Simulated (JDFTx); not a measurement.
Crystal: CuO.

```
CELL_PARAMETERS angstrom
2.55255 0.00000 0.00000
0.00000 2.55255 0.00000
0.00000 0.00000 2.55255
ATOMIC_POSITIONS crystal
Cu 0.00000 0.00000 0.00000
O 0.50000 0.50000 0.50000
```

Measurements of this composition are mostly on another form, of space group No. 15.

* Program: JDFTx 1.7.0 (patched build)
* Task: relaxation of cell and atoms
* Functional: PBE
* Potentials or basis: SG15-PBE-1.2 with smoothed tails
* Cutoff: 1361 eV
* Density cutoff: 10885 eV
* k mesh: 5 × 5 × 5
* Occupations: fermi-dirac, width 0.05 eV
* Spin: no spin polarisation

At the start: pressure 20.7 GPa; volume 8.32 Å³/atom.

Problem. Where does the relaxation end?

Solution. Over 7 steps the energy falls by 49.5 meV/atom and the volume is 9.16 Å³/atom (+10.1 %); space group Pm-3m (No. 221, to 0.05 Å).

Step by step:
| step | energy change (eV) | largest force (eV/Å) | pressure (GPa) | volume (Å³) |
| --- | --- | --- | --- | --- |
| 1 | 0.0000 | 0.0000 | 20.71 | 16.63 |
| 2 | -0.0206 | 0.0000 | 18.10 | 16.80 |
| 3 | -0.0973 | 0.0000 | 2.35 | 18.07 |
| 4 | -0.0990 | 0.0000 | 0.41 | 18.27 |
| 5 | -0.0991 | 0.0000 | 0.05 | 18.31 |
| 6 | -0.0991 | 0.0000 | 0.02 | 18.31 |
| 7 | -0.0991 | 0.0000 | -0.01 | 18.31 |

Final structure:
```xyz
2
Lattice="2.6358 0.0000 0.0000 0.0000 2.6358 0.0000 0.0000 0.0000 2.6358" Properties=species:S:1:pos:R:3 pbc="T T T"
Cu    0.0000    0.0000    0.0000
O     1.3179    1.3179    1.3179
```

Caveat: the k mesh is coarse (spacing up to 0.49 Å⁻¹), so the values aren't converged; the plane waves are those of the starting cell, so after so large a change of volume the result is rough; an odd number of electrons without spin polarisation forces a metal; a magnetic or distorted state may lie lower; the run has no spin polarisation.

Run time: the PBE cell relaxation behind this (2 atoms in its input) took 29 s (wall time) on one thread of Intel Xeon 6975P-C (Granite Rapids). Command: `jdftx -c 1 -i CuO.in -o CuO.out`. The host was shared with other jobs.
